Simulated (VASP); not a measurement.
BiSb: relaxation of cell and atoms with PBE

The system is BiSb.

```xyz
2
Lattice="5.2775 0.0000 0.0000 -2.6387 4.5705 0.0000 0.0000 0.0000 3.2555" Properties=species:S:1:pos:R:3 pbc="T T T"
Sb    0.0000    0.0000    0.0000
Bi    0.0000    3.0470    0.0000
```

The cell was built by a generator and needn't be a form met in nature.

| Item | Value |
| --- | --- |
| Program | VASP 6.6.1 |
| Task | relaxation of cell and atoms |
| Functional | PBE |
| Potentials or basis | VASP PAW PBE potentials, release 64 (Sb, Bi_d) |
| Cutoff | 600 eV |
| k mesh | 6 × 6 × 8 |
| Occupations | gaussian, width 0.05 eV |
| Spin | no spin polarisation |
| Further INCAR settings | ALGO = Fast; EDIFF = 1e-06; IBRION = 2; EDIFFG = -0.005; NSW = 40; ISIF = 3 |

| Item | Value |
| --- | --- |
| Relaxed volume | 40.81 Å³/atom |
| Relaxed cell | a = 5.362 Å, b = 5.362 Å, c = 3.279 Å, α = 90.00°, β = 90.00°, γ = 120.00° |
| Space group after relaxing (to 0.05 Å) | P-6m2 (No. 187) |
| Energy gained by relaxing | 8.5 meV/atom |
| Ionic steps | 12 |
| Pressure after relaxing | 0.0 GPa |
| Band gap on the k mesh | none (metal or under the smearing width) |

The path:
```tsv
step	energy change (eV)	largest force (eV/Å)	pressure (GPa)	volume (Å³)
1	0.0000	0.0001	1.63	78.52
2	-0.0131	0.0001	-0.68	83.15
3	-0.0170	0.0001	0.01	81.60
4	-0.0170	0.0001	0.02	81.54
5	-0.0170	0.0001	0.03	81.58
6	-0.0170	0.0001	0.03	81.58
7	-0.0170	0.0003	0.02	81.69
8	-0.0169	0.0004	-0.11	81.92
9	-0.0170	0.0002	-0.04	81.72
10	-0.0170	0.0001	-0.03	81.70
11	-0.0170	0.0000	-0.03	81.69
12	-0.0170	0.0001	0.00	81.62
```

Final structure:
```
Sb Bi
1.0
     5.36159   -0.00003    0.00000
    -2.68082    4.64326    0.00000
     0.00000    0.00000    3.27872
Sb Bi
1 1
Direct
  0.00000 0.00000 0.00000
  0.33333 0.66667 0.00000
```

Levels at points of the mesh, in eV from the Fermi level:
| k point | band 6 | band 7 | band 8 | band 9 | band 10 | band 11 | band 12 | band 13 | band 14 |
| --- | --- | --- | --- | --- | --- | --- | --- | --- | --- |
| (0.00, 0.00, 0.00) | -12.57 | -8.39 | -3.32 | -3.32 | 0.18 | 0.18 | 2.69 | 3.55 | 6.11 |
| (0.50, 0.00, 0.00) | -11.93 | -9.93 | -4.01 | -2.60 | 1.57 | 2.72 | 3.52 | 4.63 | 4.68 |
| (0.50, 0.50, 0.00) | -11.93 | -9.93 | -4.01 | -2.60 | 1.57 | 2.72 | 3.52 | 4.63 | 4.68 |
| (0.00, 0.00, 0.50) | -10.79 | -6.42 | -4.86 | -1.71 | -1.71 | -1.54 | 2.10 | 2.10 | 4.67 |
| (0.50, 0.00, 0.50) | -10.16 | -8.04 | -3.99 | -3.00 | -2.37 | -0.69 | 3.39 | 3.89 | 3.91 |
| (0.50, 0.50, 0.50) | -10.16 | -8.04 | -3.99 | -3.00 | -2.37 | -0.69 | 3.39 | 3.89 | 3.91 |

It took 6.5 min on 1 thread of Intel(R) Xeon(R) 6975P-C (Granite Rapids), on a shared host, peak memory 0.29 GiB.

Caveat: spin-orbit coupling is left out, which moves the levels of the heavy elements.
